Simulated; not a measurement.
Write the native input for the program that does the following.

| Property | Result |
| --- | --- |
| Task | band structure |
| Functional | PBEsol |
| Potentials or basis | built-in PAW |
| Cutoff | 420 eV (not typed: the program's choice for these potentials) |
| k mesh | 8 × 8 × 7 |
| Occupations | fermi-dirac, width 0.05 eV |
| Spin | no spin polarisation |
| Path | [["G", "X", "S", "R", "A", "Z", "G", "Y", "X1", "A1", "T", "Y"], ["Z", "T"]] |
| Points for each segment of the path | 14 |

The system is SnS.

```
CELL_PARAMETERS angstrom
2.28523 -2.75952 0.00000
2.28523 2.75952 0.00000
0.00000 0.00000 3.61376
ATOMIC_POSITIONS crystal
Sn 0.00000 0.00000 0.00000
S 0.50000 0.50000 0.50000
```

The cell was built by a generator and needn't be a form met in nature.

One way to write it, as run:

input.yaml

```yaml
crystal:
  lattice:
    - [2.28523, -2.75952, 0.0]
    - [2.28523, 2.75952, 0.0]
    - [0.0, 0.0, 3.61376]
  atoms:
    - { symbol: Sn, position: [0.0, 0.0, 0.0] }
    - { symbol: S, position: [0.5, 0.5, 0.5] }
hamiltonian:
  xc: pbesol
  pseudopotentials: { kind: paw }
kpoints:
  mp_grid: { grid: [8, 8, 7] }
  band_path:
    path:
      - [[0.0, 0.0, 0.0], [0.421448129, 0.421448129, 0.0], [0.0, 0.5, 0.0], [0.0, 0.5, 0.5], [0.421448129, 0.421448129, 0.5], [0.0, 0.0, 0.5], [0.0, 0.0, 0.0], [-0.5, 0.5, 0.0], [-0.421448129, 0.578551871, 0.0], [-0.421448129, 0.578551871, 0.5], [-0.5, 0.5, 0.5], [-0.5, 0.5, 0.0]]
      - [[0.0, 0.0, 0.5], [-0.5, 0.5, 0.5]]
    npoints: 14
scf:
  occupations: { method: fermi_dirac, width: 0.05 }
  n_extra_bands: 6
output:
  forces: true
  stress: true
  eigenvalues: true
  fatbands: false
```

Potentials or basis: built-in PAW.

The run is started by

```sh
$ dft run input.yaml --threads 2 --pin off --max-ram 5632MiB --backend cpu --events-out ev --progress --plain --runs-dir out
```

Results of the run:

The pressure is -3.1 GPa. The band gap on the k mesh is none (metal or under the smearing width).

Caveat: spin-orbit coupling is left out, which moves the levels of the heavy elements; the PAW data sets come from PBE, with cores solved anew for the run's functional, which leaves a small shift of forces and pressure.

Run time: 2.5 s on 2 threads of Arm Neoverse V2 (shared host), peak memory 0.34 GiB.
